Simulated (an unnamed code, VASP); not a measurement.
# Cross-check of AlGaP2 (generalised stacking fault on (111) (glide set) of a GaP-AlP solid solution) between VASP and the unnamed code, part 3 of 3

Aim: how closely do two programs agree when they are given the same cell, functional and k mesh? The cell is taken from a series of runs on this material, whose earlier steps may have relaxed, scaled, displaced or heated it; both programs get it as it stands.

VASP 6.6.1 and the unnamed code.

So far, gap on the k-mesh: step 4 (differences) 1.26.

## Step 6: VASP: single point, LDA, pair 2

Level of this step: LDA; plane waves and PAW (Al, P, Ga_d) (VASP).

The same cell, functional (in two slightly different forms), mesh and smearing now go to VASP, with its own data sets.

Input file INCAR:

```
SYSTEM = AlGaP2
PREC = Accurate
ENCUT = 500
EDIFF = 1E-06
NELM = 120
ISMEAR = -1
SIGMA = 0.05
LREAL = Auto
ALGO = Normal
GGA = PW92
NBANDS = 288
LORBIT = 11
LWAVE = .FALSE.
LCHARG = .FALSE.
ISIF = 2
LASPH = .TRUE.
GGA_COMPAT = .FALSE.
EFERMI = MIDGAP
KPAR = 2
```

Input file POSCAR:

```
AlGaP2
1.0
    6.6833100000      0.0000000000      0.0000000000
    0.0000000000     11.5758300000      0.0000000000
    2.7847300000      0.0000000000     19.1032600000
Al P Ga
18 36 18
Direct
    0.4915300000      0.1646900000      0.0197000000
    0.2569900000      0.0002600000      0.1853300000
    0.4908600000      0.5002500000      0.0199300000
    0.9925200000      0.3329200000      0.0212000000
    0.5207000000      0.3335400000      0.3498300000
    0.5516800000      0.1657700000      0.6797200000
    0.0504300000      0.9997900000      0.6800100000
    0.7572500000      0.8340000000      0.1855300000
    0.2537200000      0.6665600000      0.1848700000
    0.5247700000      0.6667700000      0.3508800000
    0.2838700000      0.4999700000      0.5159500000
    0.5491700000      0.4990800000      0.6809400000
    0.7853400000      0.3339400000      0.5150200000
    0.0504300000      0.3350300000      0.6796800000
    0.8129500000      0.1675100000      0.8453900000
    0.0174600000      0.8313900000      0.3507900000
    0.2830400000      0.8320700000      0.5154900000
    0.8177700000      0.8348600000      0.8441300000
    0.4433400000      0.1667900000      0.1437800000
    0.7070800000      0.1684100000      0.3094700000
    0.9355700000      0.9999400000      0.1452900000
    0.2037400000      0.9999200000      0.3089700000
    0.4687500000      0.9981900000      0.4750800000
    0.4397700000      0.5001900000      0.1441200000
    0.7048900000      0.4990700000      0.3082100000
    0.9385500000      0.3325000000      0.1441900000
    0.2049400000      0.3330400000      0.3097400000
    0.4722500000      0.3338300000      0.4733500000
    0.9695400000      0.1658900000      0.4731600000
    0.2327800000      0.1671300000      0.6388100000
    0.4963900000      0.1681200000      0.8043200000
    0.7327400000      0.0003800000      0.6379500000
    0.9986100000      0.9996400000      0.8030900000
    0.2633300000      0.9991300000      0.9693000000
    0.4396700000      0.8322700000      0.1445200000
    0.7035400000      0.8336600000      0.3098000000
    0.9402800000      0.6676900000      0.1443800000
    0.2051900000      0.6655200000      0.3099600000
    0.4693900000      0.6669500000      0.4743400000
    0.9690900000      0.4998800000      0.4754500000
    0.2337100000      0.5002400000      0.6390900000
    0.4975100000      0.5003300000      0.8038400000
    0.7343000000      0.3328000000      0.6399800000
    0.9992900000      0.3329500000      0.8058100000
    0.2659600000      0.3320100000      0.9689400000
    0.7623000000      0.1675100000      0.9684800000
    0.9690000000      0.8343300000      0.4735900000
    0.2320400000      0.8338100000      0.6392800000
    0.4964300000      0.8353400000      0.8037500000
    0.7344800000      0.6663100000      0.6391000000
    0.9964200000      0.6661800000      0.8038000000
    0.2640700000      0.6669300000      0.9682500000
    0.7613000000      0.4992200000      0.9710400000
    0.7623000000      0.8330100000      0.9696400000
    0.7546000000      0.1670700000      0.1856700000
    0.9925500000      0.0008600000      0.0202000000
    0.5188500000      0.0005700000      0.3510900000
    0.7542200000      0.4992900000      0.1855400000
    0.2558100000      0.3334600000      0.1851100000
    0.0217200000      0.1651800000      0.3497200000
    0.2831200000      0.1669800000      0.5150500000
    0.7852300000      0.9989800000      0.5155100000
    0.3156400000      0.0002900000      0.8455600000
    0.4911700000      0.8322700000      0.0207500000
    0.9912600000      0.6670800000      0.0211000000
    0.0226200000      0.4993000000      0.3495300000
    0.3133100000      0.3315000000      0.8458100000
    0.5477800000      0.8326200000      0.6808400000
    0.7823100000      0.6674100000      0.5157900000
    0.0520100000      0.6659700000      0.6786500000
    0.3153600000      0.6663400000      0.8450400000
    0.8154700000      0.5002500000      0.8460600000
```

Input file KPOINTS:

```
Automatic mesh
0
Gamma
2 1 1
0 0 0
```

PAW data sets: Al, P and Ga_d (LDA family, release 64).

Run with:

```sh
$ mpirun -np 8 vasp_std
```

Numbers of over 12 decimals in the logs are rounded to 6 here.

Output:

```text
[banner, memory and clock lines left out]
running    8 mpi-ranks, on    1 nodes
[...]
[... a notice as in an earlier step ...]

 [... a notice as in an earlier step ...]

 LDA part: xc-table for (Slater(with rela. corr.)+PW92), standard interpolation
 POSCAR, INCAR and KPOINTS ok, starting setup
[...]
entering main loop
       N       E                     dE             d eps       ncg     rms          rms(c)
DAV:   1     0.502878062194E+04    0.50288E+04   -0.16913E+05  1152   0.187E+03
DAV:   2     0.777322606759E+03   -0.42515E+04   -0.41238E+04  1232   0.522E+02
DAV:   3    -0.263788355229E+03   -0.10411E+04   -0.95735E+03  1472   0.196E+02
DAV:   4    -0.389281300695E+03   -0.12549E+03   -0.12330E+03  1536   0.627E+01
[...]
DAV:  15    -0.379613814594E+03   -0.31891E-04   -0.42134E-04  1352   0.105E-01    0.255E-02
DAV:  16    -0.379613838230E+03   -0.23635E-04   -0.25218E-04  1776   0.429E-02    0.269E-02
DAV:  17    -0.379613838542E+03   -0.31224E-06   -0.33476E-06   904   0.579E-03
   1 F= -.37961384E+03 E0= -.37961321E+03  d E =-.126693E-02
```

Parts of OUTCAR (step 6):

```text
 POSITION                                       TOTAL-FORCE (eV/Angst)
 -----------------------------------------------------------------------------------
      3.33991      1.90642      0.37633        -7.271384     -0.051843      2.477030
      2.23364      0.00301      3.54041        -0.054669      0.021255     -0.069755
      3.33607      5.79081      0.38073        -7.958633      0.021503      2.683757
      6.69236      3.85383      0.40499        -6.717902      0.067648      1.931487
      4.45418      3.86100      6.68289         0.047875      0.006502      0.091637
      5.57989      1.91893     12.98487        -0.202886      0.087875      0.158320
      2.23068     11.57340     12.99041        -0.138802      0.101535     -0.023275
      5.57759      9.65424      3.54423        -0.181552     -0.114701      0.076204
      2.21050      7.71599      3.53162         0.199879     -0.065160      0.221333
      4.48431      7.71842      6.70295        -0.182830     -0.121305     -0.047070
      3.33397      5.78757      9.85633         0.186220     -0.016987     -0.101293
      5.56651      5.77727     13.00817         0.072755      0.094479     -0.045566
      6.68286      3.86563      9.83856         0.089786     -0.179465      0.169362
      2.22976      3.87825     12.98410         0.036523     -0.186079      0.422191
[...]
-----------------------------------------------------------------------------------
    total drift:                                0.043331      0.002280      0.023807

  FREE ENERGIE OF THE ION-ELECTRON SYSTEM (eV)
  ---------------------------------------------------
  free  energy   TOTEN  =      -379.6138385418 eV

  energy  without entropy=     -379.6125716153  energy(sigma->0) =     -379.61320508
```

The run ends at a pressure of -0.21 GPa, with forces up to 8.6 eV/Å.

## Step 7: Side by side

The two programs side by side:

```tsv
quantity	unnamed code	VASP	difference
pressure (GPa)	-0.22	-0.21	-0.01
gap on the k mesh (eV)	0.635	0.638	-0.003
```

Forces on 9 of the 72 atoms, those with the largest forces and the largest differences (eV/Å; atoms numbered as in POSCAR):

```tsv
atom	unnamed code x, y, z	VASP x, y, z
Al1	-7.253, -0.055, 2.470	-7.271, -0.052, 2.477
Al3	-7.940, 0.023, 2.680	-7.959, 0.022, 2.684
P34	7.157, -0.014, -2.384	7.140, -0.012, -2.369
P46	7.355, 0.092, -2.470	7.376, 0.093, -2.477
P52	6.411, -0.082, -1.916	6.395, -0.082, -1.896
P53	8.085, -0.034, -2.998	8.105, -0.038, -3.003
P54	7.016, 0.058, -2.551	6.998, 0.059, -2.542
Ga56	-6.958, 0.009, 2.643	-6.940, 0.012, 2.627
Ga64	-6.735, -0.041, 2.418	-6.711, -0.042, 2.403
```

The forces differ by 5.6 meV/Å r.m.s., which is 0.3 % of the r.m.s. force of 1.764 eV/Å (both taken over all components). A gap on the mesh is an upper bound, since the band edges may lie between its points.

## Step 8: What came out

| Quantity | Value |
| --- | --- |
| r.m.s. force difference (single point, LDA, pair 1) | 0.68 % of the r.m.s. force |
| r.m.s. force difference (single point, LDA, pair 2) | 0.32 % of the r.m.s. force |

The r.m.s. force difference is 0.68 % of the r.m.s. force (single point, LDA, pair 1), within the 3 % picked in this series as the mark of a large difference. Such differences can come from data sets, numerical settings and the points named under the comparisons, not from the functional's error against experiment.

[Lines on the potential files, build, host, timing and source positions are cut from VASP's logs without a mark.]

[Logs are printed without paths, hosts, clocks, repeated set-up lines and the standing remarks that a program may print on its own settings, such as how far it seeks lower states.]

[Hosts, paths, dates, database ids (printed as entryN), source tags and the programs' standing remarks are cut or masked in the printed files.]

[VASP runs that did not converge can be left out without a line of their own.]
